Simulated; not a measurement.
Computed with DFT PBE, scalar-relativistic, plane waves, PAW. Cutoff 420 eV, Γ-centred meshes of about 0.25 Å⁻¹ or finer for metals and 0.3 Å⁻¹ for insulators (2π included), Gaussian smearing. No spin polarisation.

Structures of Zr3TiB4, relaxed with PBE:

#1.

```cif
data_structure
_symmetry_space_group_name_H-M 'I4/mmm'
_symmetry_Int_Tables_number 139
_cell_length_a 4.8258
_cell_length_b 4.8258
_cell_length_c 9.6243
_cell_angle_alpha 90.000
_cell_angle_beta 90.000
_cell_angle_gamma 90.000
_cell_volume 224.14
loop_
_atom_site_label
_atom_site_type_symbol
_atom_site_symmetry_multiplicity
_atom_site_Wyckoff_symbol
_atom_site_fract_x
_atom_site_fract_y
_atom_site_fract_z
_atom_site_occupancy
Zr1 Zr 2 b 0.50000 0.50000 0.00000 1
Zr2 Zr 4 d 0.50000 0.00000 0.25000 1
Ti1 Ti 2 a 0.00000 0.00000 0.00000 1
B1 B 4 e 0.50000 0.50000 0.25958 1
B2 B 4 c 0.50000 0.00000 0.00000 1
```

#2.

```cif
data_structure
_symmetry_space_group_name_H-M 'Cmmm'
_symmetry_Int_Tables_number 65
_cell_length_a 6.7932
_cell_length_b 9.6287
_cell_length_c 3.4198
_cell_angle_alpha 90.000
_cell_angle_beta 90.000
_cell_angle_gamma 90.000
_cell_volume 223.69
loop_
_atom_site_label
_atom_site_type_symbol
_atom_site_symmetry_multiplicity
_atom_site_Wyckoff_symbol
_atom_site_fract_x
_atom_site_fract_y
_atom_site_fract_z
_atom_site_occupancy
Zr1 Zr 4 e 0.25000 0.75000 0.00000 1
Zr2 Zr 2 c 0.50000 0.00000 0.50000 1
Ti1 Ti 2 d 0.00000 0.00000 0.50000 1
B1 B 4 g 0.76505 0.00000 0.00000 1
B2 B 4 j 0.50000 0.74200 0.50000 1
```

With PBE the energies per atom relative to #1 are: #2 −10 meV.

Task: What do the differences become with r2SCAN (500 eV) at these PBE geometries?

Result: Two of them come within 10 meV/atom on cells that aren't relaxed at this level, so their order isn't resolved.

| cell | group | coarse PBE screen (meV/atom, to 10) | PBE, fine mesh (meV/atom) | r2SCAN at the PBE cell (meV/atom) | r2SCAN pressure (GPa) | gap PBE (eV) | gap r2SCAN (eV) |
| --- | --- | --- | --- | --- | --- | --- | --- |
| #1 | I4/mmm | 0 | 0 | 0 | 0.6 | 0.00 | 0.00 |
| #2 | Cmmm | -10 | -10 | -10 | 0.5 | 0.00 | 0.00 |

Energies count from #1, gaps are read on the mesh, and pressure is positive in compression.

The k mesh leaves some 4 meV/atom of noise in the energy of each metallic cell. Trial moments fell under 0.15 μB along the way in I4/mmm and Cmmm; another start might hold them. With atoms moved at random, #1 and #2 came back.

Wall-clock times, where recorded: PBE single point (2 runs, 8 atoms), 16 to 18 s each on one thread; r2SCAN single point (2 runs, 8 atoms), 24 to 26 s each on one thread; PBE cell relaxation (2 runs, 8 atoms), 48 to 76 s each on one thread; PBE phonon run, 3.7 min on 3 threads. They ran on Intel Xeon 6975P-C (Granite Rapids). Launch command of the longest: `dft run input.yaml --threads 3 --pin off --max-ram 7680MiB --backend cpu --events-out ev --progress --plain --runs-dir out`. Each time covers all that its run computed. The hosts were shared, and the program was a development build.
